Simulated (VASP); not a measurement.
Wanted: the native input for a VASP 6.6.1 run.

```yaml
Task: single point
Functional: PBEsol
Potentials_or_basis: VASP PAW PBE potentials, release 64 (B, N)
Cutoff: 520 eV
k_mesh: 1 × 1 × 1
Occupations: fermi-dirac, width 0.02 eV
Spin: no spin polarisation
Dipole_correction: no
Further_INCAR_settings: LREAL = Auto; ALGO = Normal; EDIFF = 1e-07; NBANDS = 86
```

The structure of BN lies in POSCAR:

```
BN
1.0
   10.0400000000      0.0000000000      0.0000000000
   -5.0200000000      8.6948950000      0.0000000000
    0.0000000000      0.0000000000     12.0000000000
B N
16 16
Direct
   -0.0029930478     -0.0104084063      0.0952416667
   -0.0053328782      0.2247525703      0.1218000000
    0.0039700503      0.4850317341      0.0719916667
    0.0088588900      0.7571799314      0.0619833333
    0.2492364278     -0.0126626026      0.0819250000
    0.2414805425      0.2307100891      0.0895916667
    0.2492485574      0.4746923338      0.1016250000
    0.2481891826      0.7372946999      0.0829916667
    0.4921832047     -0.0123865786      0.0842833333
    0.5109896524      0.2551267152      0.0699833333
    0.4949965216      0.4834790989      0.0688333333
    0.4827374354      0.7277258667      0.0912166667
    0.7448153397     -0.0207478066      0.1018750000
    0.7436272414      0.2356210167      0.1090083333
    0.7657826714      0.5188561794      0.0619333333
    0.7461742160      0.7436432527      0.0796666667
    0.1627735931      0.0674993775      0.0826500000
    0.1651888737      0.3106765522      0.1101750000
    0.1741518133      0.5590406785      0.0897500000
    0.1770297182      0.8308323447      0.0587250000
    0.4163592823      0.0841528276      0.0882916667
    0.4146895404      0.3226260927      0.0686750000
    0.4103889374      0.5594432135      0.0916416667
    0.4177710823      0.8269565072      0.0936416667
    0.6650131771      0.0708231669      0.1008750000
    0.6838631219      0.3368298295      0.0769500000
    0.6717917379      0.5810535952      0.0675916667
    0.6631177183      0.8185262732      0.0739416667
    0.9035224026      0.0578615383      0.1065000000
    0.9150118410      0.3219360326      0.1008250000
    0.9270248258      0.5887707672      0.0597250000
    0.9134644077      0.8237017238      0.0766750000
```

The cell was built by a generator and needn't be a form met in nature.

One way to write it, as run:

INCAR

```
ALGO = Normal
EDIFF = 1E-7
ENCUT = 520
GGA = PS
ISIF = 2
ISMEAR = -1
LASPH = True
LCHARG = False
LREAL = Auto
LWAVE = False
NBANDS = 86
NELM = 100
PREC = Accurate
SIGMA = 0.02
```

KPOINTS

```
k-points
0
Gamma
  1 1 1
```

Potentials or basis: VASP PAW PBE potentials, release 64 (B, N).

Launch:

```console
$ cat potpaw_PBE.64/B/POTCAR potpaw_PBE.64/N/POTCAR > POTCAR
$ mpirun -np 1 vasp_gam > vasp.out
```

It gave:

| Property | Result |
| --- | --- |
| Largest force | 5.980 eV/Å |
| Band gap on the k mesh | 4.49 eV, direct |

Caveat: the PAW data sets were made with another functional, which shifts forces and pressure a little.

Run time: 3.7 min on 1 thread of Intel(R) Xeon(R) 6975P-C (Granite Rapids), with other jobs on the host, peak memory 1 GiB.
